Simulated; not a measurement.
Input and output of a single-point calculation on BAs as a honeycomb monolayer (Hartree-Fock). The geometry is the r2SCAN minimum.

Input (YAML):
```yaml
crystal:
  lattice:
    - [3.3657076161, 0.0, 0.0]
    - [-1.6828538081, 2.9147882972, 0.0]
    - [0.0, 0.0, 24.6]
  atoms:
    - { symbol: B, position: [0.3333333333, 0.6666666667, 0.3333308582] }
    - { symbol: As, position: [0.6666666667, 0.3333333333, 0.3333358084] }
  periodic: [true, true, false]
kpoints:
  mp_grid: { grid: [6, 6, 1] }
  band_path:
    path: [[0.0, 0.0, 0.0], [0.5, 0.0, 0.0], [0.3333333333, 0.3333333333, 0.0]]
    npoints: 1
hamiltonian:
  xc: hf
scf:
  occupations: { method: fixed }
  n_extra_bands: 4
output:
  forces: true
  stress: true
  eigenvalues: true
  write_density: true
  write_potential: true
  elf: true
  volumetric_format: npy
```

Wall time 14 s on 1 × NVIDIA H100 80GB HBM3 with 2 threads of AMD EPYC 7R13 Processor (Zen 3), with other jobs on the host, load about 1.9 per core; peak host memory 2.6 GiB.

Output, abridged:
```
Warning: the atoms were moved onto the symmetric positions of the space group found under crystal.symmetry.tolerance 1.0e-5 (fractional […]
scf.n_extra_bands = 4 over 9 filled bands (N_el = 18.0): the run solves 13 bands
Functional definition: HF
  exchange = exact_x
  correlation = 0
Crystal: 2 atoms, lattice volume = 241.334 Å³
Basis set: ecut = 420 eV, 4751 PW (Γ)
Symmetry: 12 space group operations
Space group: P-6m2 (ITA 187)
k-points: 7 of 36 (time reversal used)
[warm-up without exact exchange]
SCF 1 stopped early in 4 iterations: F = -4962.941531 eV  dr2 = 2.27e-5
[exact exchange on]
Exchange kernel: α = 1.0000, full range, Wigner–Seitz truncation, v(0) = 14440.2377 eV·Å³, q-mesh 6×6×1
preconditioner: auto → none  [insulator: Δε(μ)=4.811 eV  ℏωp=5.9 eV]
SCF 2 stopped early in 7 iterations: F = -4968.552945 eV  dr2 = 8.54e-5
hybrid outer 1: dexx = +5.066e-1 eV, tail = 1.13e-2 eV
SCF 3 stopped early in 5 iterations: F = -4968.564804 eV  dr2 = 9.92e-8
hybrid outer 2: dexx = +3.509e-4 eV, tail = 3.92e-5 eV, Δε = 3.06e-2 eV
SCF 4 converged in 5 iterations: F = -4968.564857 eV  dr2 = 2.05e-9
hybrid outer 3: dexx = +3.022e-6 eV, tail = 3.03e-7 eV, Δε = 2.78e-3 eV
SCF 5 converged in 2 iterations: F = -4968.564857 eV  dr2 = 2.24e-9
hybrid outer 4: dexx = +1.278e-8 eV, tail = 6.38e-9 eV, Δε = 1.40e-4 eV, ΔF = 7.40e-17 eV/Å
Free energy (F): -4968.564857 eV
Fermi energy:    -6.685971 eV
--- Per-component energies (eV) ---
  E_band       = -688.994012
  E_kinetic    = 146.109398
  E_local      = -18411.470427
  E_nonlocal   = -664.579526
  E_hartree    = 9160.720407
  E_xc         = 0.000000
  E_vxc        = 0.000000
  E_exx        = -296.764848
  E_paw        = -1682.127499
  E_vpaw       = 513.034977
  E_ewald      = 6782.356158
  E_core_change = -2.808526
--- 2D stress c σ (N/m, compression-positive) ---
        1.694021       0.000000       0.000000
        0.000000       1.694021       0.000000
        0.000000       0.000000       0.000000
  P = ½ c Tr σ = 1.6940 N/m
```

bands.tsv, columns around the gap (it counts bands from 0):
```tsv
# k_distance	band_4	band_5	band_6	band_7	band_8	band_9	band_10	band_11	band_12
# fermi_ev = -6.685971
# [0, 0, 0] at k_distance = 0.000000
# [0.5, 0, 0] at k_distance = 1.077812
# [0.3333333333, 0.3333333333, 0] at k_distance = 1.700086
# levels_relative_to = fermi_ev
0.000	-49.596	-20.087	-6.143	-3.082	-3.082	6.901	7.039	7.672	8.078
1.078	-49.597	-16.385	-12.474	-5.803	-1.446	6.566	8.678	11.319	11.383
1.700	-49.599	-15.514	-12.251	-8.910	0.000	5.946	11.565	12.676	12.830
```
In order the rows are Γ, M, K.

Planar averages along the third cell vector, from rho_z.tsv and v_z.tsv (valence density with its augmentation; electrostatic potential energy of an electron):
```
z (Å)  ρ (e/Å³)  v_es (eV)
 3.96    0.0000       0.00
 4.37    0.0001       0.00
 4.65    0.0001       0.00
 5.06    0.0004      -0.01
 5.47    0.0014      -0.03
 5.74    0.0031      -0.07
 6.15    0.0101      -0.22
 6.56    0.0313      -0.71
 6.97    0.0918      -2.26
 7.24    0.1781      -4.86
 7.65    0.5338     -11.67
 8.06    1.7924     -15.54
 8.34    1.7924     -15.54
 8.75    0.5338     -11.67
 9.16    0.1781      -4.86
 9.43    0.0918      -2.26
 9.84    0.0313      -0.71
10.25    0.0101      -0.22
10.66    0.0031      -0.07
10.93    0.0014      -0.03
11.34    0.0004      -0.01
11.75    0.0001       0.00
12.03    0.0001       0.00
12.44    0.0000       0.00
```

Hartree-Fock gives a direct gap of 5.95 eV at K. At this geometry Hartree-Fock finds +1.7 N/m, compression counted positive: its own equilibrium area is larger. The stress of a hybrid is loosely converged here.

These are computed values for a spin-unpolarised cell that may be hypothetical; none is a measurement.

Spin-orbit coupling is left out.

The meshes of the hybrids are coarse, so their gaps aren't converged to the digits shown.
